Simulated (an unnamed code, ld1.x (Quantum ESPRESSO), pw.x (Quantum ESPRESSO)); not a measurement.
**silicon (Si): does the RRKJ potential hold in the solid?**

ld1.x (Quantum ESPRESSO) 7.5 input, shortened:

```
&input
   title='Si', zed=14., rel=1, dft='PW', iswitch=3,
   config='[Ne] 3s2 3p2'
 /
 &inputp
   pseudotype=2, tm=.false., rho0=0.005, lloc=1,
   nlcc=.true., rcore=1.35
 /
2
3S  1  0   2.00   0.00  1.50  1.50  0.0
3P  2  1   2.00   0.00  1.65  1.65  0.0
 &test
   configts(1)='3s2 3p2'
 /
```

Atomic tests: cutoffs needed: 15 Ry and 35 Ry (the cutoffs (Ry, on a coarse ladder) from which the occupation-weighted sum of valence levels, in a spherical-Bessel basis at the reference potential, stays within 10 and 1 mRy of its value at 400 Ry); ghost test: no extra level below or beside the all-electron valence levels (s, p, d, f tested) (spherical-Bessel basis up to 400 Ry, 20 bohr box); largest excitation error: +68 meV (all-electron minus pseudo) for 3s1 3p0, out of 7 test configurations.

Crystal test: bcc Si in pw.x 7.5, no spin, 15³ k-points, Fermi–Dirac smearing 0.01 Ry, cutoffs 50/200 Ry. The reference is all-electron LAPW (unnamed code) with the same functional, mesh and smearing; V0 and B0 come from Birch–Murnaghan fits to the pressures at five volumes. Errors are pseudo minus all-electron; Δ is the rms difference of the E(V) curves that follow from these fits, minima aligned, over ±6 % about the mean V0. Mesh and smearing are coarse, so the numbers serve the comparison and aren't converged zero-temperature values; the lattice is a test structure that the element need not adopt.

```tsv
V (Å³/atom)	P all-electron (GPa)	P pseudo (GPa)
13.383	6.06	23.75
13.735	2.95	19.12
14.087	0.22	15.04
14.439	-2.17	11.44
14.791	-4.26	8.25
```

All-electron: a0 = 3.045 Å (V0 = 14.12 Å³/atom), B0 = 101.1 GPa.

Pseudopotential: mean pressure error (GPa): +14.96. The pressure does not cross zero within the volumes sampled, so no fit is given. This is a poor potential for the solid.

Task: At the middle volume, how do free energy and pressure move when the wave cutoff is lowered (ecutrho kept at four times it)?

Result:

```
cutoff (Ry)  shift of F (meV/atom)  shift of P (GPa)
         22                  +36.6             +0.00
         30                  +20.6             -0.57
         40                   +2.2             -0.18
```

Input at the middle volume:

```
&control
  calculation='scf', prefix='x', pseudo_dir='./', outdir='./tmp', tstress=.true., disk_io='none'
/
&system
  ibrav=0, nat=1, ntyp=1, ecutwfc=50, ecutrho=200, nbnd=9,
  occupations='smearing', smearing='fd', degauss=0.01
/
&electrons
  conv_thr=1e-09, mixing_beta=0.4, electron_maxstep=70
/
ATOMIC_SPECIES
Si 1.0 Si.UPF
CELL_PARAMETERS angstrom
  -1.52143303 1.52143303 1.52143303
  1.52143303 -1.52143303 1.52143303
  1.52143303 1.52143303 -1.52143303
ATOMIC_POSITIONS crystal
Si 0.0000 0.0000 0.0000
K_POINTS automatic
15 15 15 0 0 0
```

```bash
pw.x < Si.scf.in > Si.scf.out
```

Lines of the output:

```
Message from routine setup:
     using ibrav=0 with symmetry is DISCOURAGED, use correct ibrav instead
     lattice parameter (alat)  =       4.9798  a.u.
     unit-cell volume          =      95.0638 (a.u.)^3
     number of electrons       =         4.00
     number of Kohn-Sham states=            9
     kinetic-energy cutoff     =      50.0000  Ry
     charge density cutoff     =     200.0000  Ry
     scf convergence threshold =      1.0E-09
     Exchange-correlation= PW
     number of k points=   120  Fermi-Dirac smearing, width (Ry)=  0.0100
     iteration #  1     ecut=    50.00 Ry     beta= 0.40
     total energy              =      -8.43373010 Ry
     estimated scf accuracy    <       0.00319679 Ry
     iteration #  2     ecut=    50.00 Ry     beta= 0.40
     total energy              =      -8.43336070 Ry
     estimated scf accuracy    <       0.00095602 Ry
     iteration #  3     ecut=    50.00 Ry     beta= 0.40
     total energy              =      -8.43342013 Ry
     estimated scf accuracy    <       0.00000616 Ry
     iteration #  4     ecut=    50.00 Ry     beta= 0.40
     total energy              =      -8.43342112 Ry
     estimated scf accuracy    <          8.6E-09 Ry
     iteration #  5     ecut=    50.00 Ry     beta= 0.40
     the Fermi energy is    10.9940 ev
!    total energy              =      -8.43342113 Ry
     estimated scf accuracy    <          9.0E-10 Ry
     smearing contrib. (-TS)   =      -0.00173702 Ry
     The total energy is F=E-TS. E is the sum of the following terms:
     one-electron contribution =       4.81322255 Ry
     hartree contribution      =       0.02937369 Ry
     xc contribution           =      -3.14804077 Ry
     ewald contribution        =     -10.12623958 Ry
     convergence has been achieved in   5 iterations
          total   stress  (Ry/bohr**3)                   (kbar)     P=      150.41
     Message from routine punch:
     Nothing written, as per user request (disk_io='none')
```

The run at the middle volume (120 k-points, 5 iterations) took about 5.6 s on one core of a shared host (Neoverse-V1, 32 threads, 247 GiB, load 11).
